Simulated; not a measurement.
Mo3WSe8: relaxed-ion elastic tensor

The calculation used DFT PBE, scalar-relativistic, plane waves, PAW. Cutoff 420 eV, 12×12×1 k-points (Γ-centred), fixed occupations. No spin polarisation.

Relaxed structure:
```xyz
12
Lattice="3.3203 0.0000 0.0000 -1.6601 2.8755 0.0000 0.0000 0.0000 32.6044" Properties=species:S:1:pos:R:3 pbc="T T T"
Mo    0.0000    0.0000    0.0000
Mo    0.0000    0.0000    8.1501
Mo    0.0000    0.0000   24.4543
W     0.0000    0.0000   16.3022
Se    0.0000    1.9170    1.6688
Se    0.0000    1.9170    9.8189
Se    0.0000    1.9170   17.9806
Se    0.0000    1.9170   26.1231
Se    0.0000    1.9170    6.4813
Se    0.0000    1.9170   14.6238
Se    0.0000    1.9170   22.7854
Se    0.0000    1.9170   30.9355
```

It was reached by relaxing an invented guess, and it needn't be the stable form of this composition. Spin–orbit coupling is left out, which matters for heavy elements. No dispersion correction is applied, so modes and constants that involve weak contacts between layers, chains or molecules come out too soft.

Question: Give the relaxed-ion elastic constants (GPa, Voigt order xx yy zz yz xz xy, on the Cartesian axes of the cell above).

Answer:
```
137.3  30.0   0.4   0.0   0.0   0.0
 30.0 137.3   0.4   0.0   0.0   0.0
  0.4   0.4   1.8   0.0   0.0   0.0
  0.0   0.0   0.0  -0.1   0.0   0.0
  0.0   0.0   0.0   0.0  -0.1   0.0
  0.0   0.0   0.0   0.0   0.0  53.6
```

Question: Is the crystal stable against homogeneous strain?

Answer: No: the tensor has an eigenvalue of -0.1 GPa, so some strain lowers the energy.

Cost: a run of the PBE elastic-constant calculation behind this (12 atoms in its input) took 35 min on 4 threads of Arm Neoverse V1, with a peak memory of 2.1 GiB. Launch command: `dft run input.yaml --threads 4 --pin off --max-ram 8192MiB --backend cpu --events-out ev --progress --plain --runs-dir out`. The host was shared, and the program was a development build.
